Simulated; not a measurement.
# Sr2HN: the cost of one run

Computed with an electronic-structure code (DFT LDA, scalar-relativistic, plane waves, PAW, unless a step's input says otherwise).

1 further run of the same task is left out (set aside as unsound or not needed).

**1. The system as given**

It takes space group R-3m (No. 166, trigonal). Conventional cell: a = 3.721 Å, b = 3.721 Å, c = 18.468 Å, α = 90.00°, β = 90.00°, γ = 120.00°. Around Sr (site symmetry 3m) lie 3 N at 2.54 Å and 3 H at 2.76 Å. Around H (site symmetry -3m) lie 6 Sr at 2.76 Å. Around N (site symmetry -3m) lie 6 Sr at 2.54 Å.

As a file:

```
CELL_PARAMETERS angstrom
1.86071 1.07428 6.15595
-1.86071 1.07428 6.15595
0.00000 -2.14856 6.15595
ATOMIC_POSITIONS crystal
Sr 0.76042 0.76042 0.76042
Sr 0.23958 0.23958 0.23958
H 0.00000 0.00000 0.00000
N 0.50000 0.50000 0.50000
```

It goes back to an entry of the Materials Project, which need not be the stable form.

This cell was relaxed beforehand with the same method: volume 18.46 Å³/atom, gap on the mesh 1.82 eV.

**2. The grid**

The energy is mapped over two homogeneous strains (x along [1 0 0], y along [1 2 0], z along [0 0 1] of the conventional cell).

- strain +e along x and -e along y: 5 values from −15.0 to 15.0 %
- strain +e along z and -e/2 along x and y: 5 values from −15.0 to 15.0 %

Nothing else is relaxed (fractional coordinates fixed). Energies count from the relaxed crystal. Points are written as (first, second).

**3. The run at (0.0 %, −15.0 %)**

input.yaml

```yaml
crystal:
  lattice:
    - [2.0002651441, 1.1548536194, 5.2325605444]
    - [-2.0002651441, 1.1548536194, 5.2325605444]
    - [0.0, -2.3097072388, 5.2325605444]
  atoms:
    - { symbol: Sr, position: [0.7604189839, 0.7604189839, 0.7604189839] }
    - { symbol: Sr, position: [0.2395810161, 0.2395810161, 0.2395810161] }
    - { symbol: H, position: [0.0, 0.0, 0.0] }
    - { symbol: "N", position: [0.5, 0.5, 0.5] }
basis:
  ecutwfc: 520.0
kpoints:
  mp_grid: { grid: [9, 9, 9] }
hamiltonian:
  xc: lda
scf:
  occupations: { method: gaussian, width: 0.05 }
output:
  forces: true
  stress: true
  eigenvalues: true
```

Run with:

```
dft run input.yaml --threads 1 --pin off --max-ram 2048MiB --backend cpu --events-out ev --progress --plain --runs-dir out
```

**Question.** How long does this run take on 1 thread of Arm Neoverse V2, shared host, and how much memory does it need?

About 6.7 s, with a peak of 0.38 GiB.
